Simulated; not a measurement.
Runs of the program on AlCl. Symmetry: Fm-3m, No. 225, cubic system. The conventional cell has a = 5.697 Å, b = 5.697 Å, c = 5.697 Å, α = 90.00°, β = 90.00°, γ = 90.00°. Al (site symmetry m-3m) is surrounded by 6 Cl at 2.85 Å. Around Cl (site symmetry m-3m) lie 6 Al at 2.85 Å. The cell was built by a generator and needn't be a form met in nature.

| task | level | cell | cutoff (eV) | points for each segment of the path | gap on the mesh (eV) | pressure (GPa) | relaxed volume (Å³/atom) |
| --- | --- | --- | --- | --- | --- | --- | --- |
| band structure | HSEsol | as given | 420 | 4 | 0.30 | 3.2 | - |
| band structure | HSE06 | as given | 420 | 4 | - | 4.8 | - |
| band structure | r2SCANh | as given | 500 | 4 | 0.52 | 4.5 | - |
| band structure | PBEsol0 | as given | 420 | 4 | - | (a) | - |
| relaxation of cell and atoms | HF | relaxed | 420 | - | 7.89 | 0.0 | 36.67 |
| relaxation of cell and atoms | PBE0 | relaxed | 420 | - | 1.99 | 0.0 | 28.79 |
| relaxation of cell and atoms | HSE03 | relaxed | 420 | - | 1.16 | 0.0 | 28.76 |
| band structure | B3LYP | as given | 420 | 4 | 0.72 | 10.3 | - |
| band structure | HF | as given | 420 | 4 | 4.95 | 16.2 | - |
| relaxation of cell and atoms | HSE06 | relaxed | 420 | - | (b) | 0.0 | 28.78 |
| relaxation of cell and atoms | B3LYP | relaxed | 420 | - | 2.43 | 0.0 | 31.43 |
| relaxation of cell and atoms | PBEsol0 | relaxed | 420 | - | (c) | 0.0 | 27.46 |

Alike in all rows: potentials or basis built-in PAW; no spin polarisation; k mesh 4 × 4 × 4; smearing fermi-dirac 0.05 eV; the mesh is coarse, so values aren't converged.

Task: Estimate the missing entries.

Result: (a) 3.0; (b) 1.33; (c) 1.59.

Caveats: all runs use coarse meshes; the PAW data sets come from PBE, with cores solved anew for the run's functional, which leaves a small shift of forces and pressure; the thresholds are loose for stress (some runs); the volume moved by over 15 % (some runs); the plane-wave basis is chosen anew once the cell has moved, so the energies of steps on either side of that aren't comparable (some runs); the k mesh misses the band edges, so the gap on the mesh is wider than the one along the path (some runs); so large a pressure means that the cell lies far from this level's equilibrium, or that cutoff or potentials fall short (some runs).

Cost: 12 timed runs behind this (inputs of 2 atoms) took 13 s to 1.7 min of wall time each (median 48 s), on 2 threads of AMD EPYC 7R13 (Zen 3) or Arm Neoverse V1, plus one NVIDIA H100 GPU for 10 of the runs. For example: r2SCANh band structure, 13 s on one NVIDIA H100 GPU, with 2 threads; PBEsol0 band structure, 24 s on one NVIDIA H100 GPU, with 2 threads; HSE06 cell relaxation, 44 s on one NVIDIA H100 GPU, with 2 threads; HSEsol band structure, 51 s on 2 threads; B3LYP band structure, 58 s on one NVIDIA H100 GPU, with 2 threads; B3LYP cell relaxation, 1.7 min on one NVIDIA H100 GPU, with 2 threads. Each time covers all that its run computed. The hosts were shared, and the program was a development build.
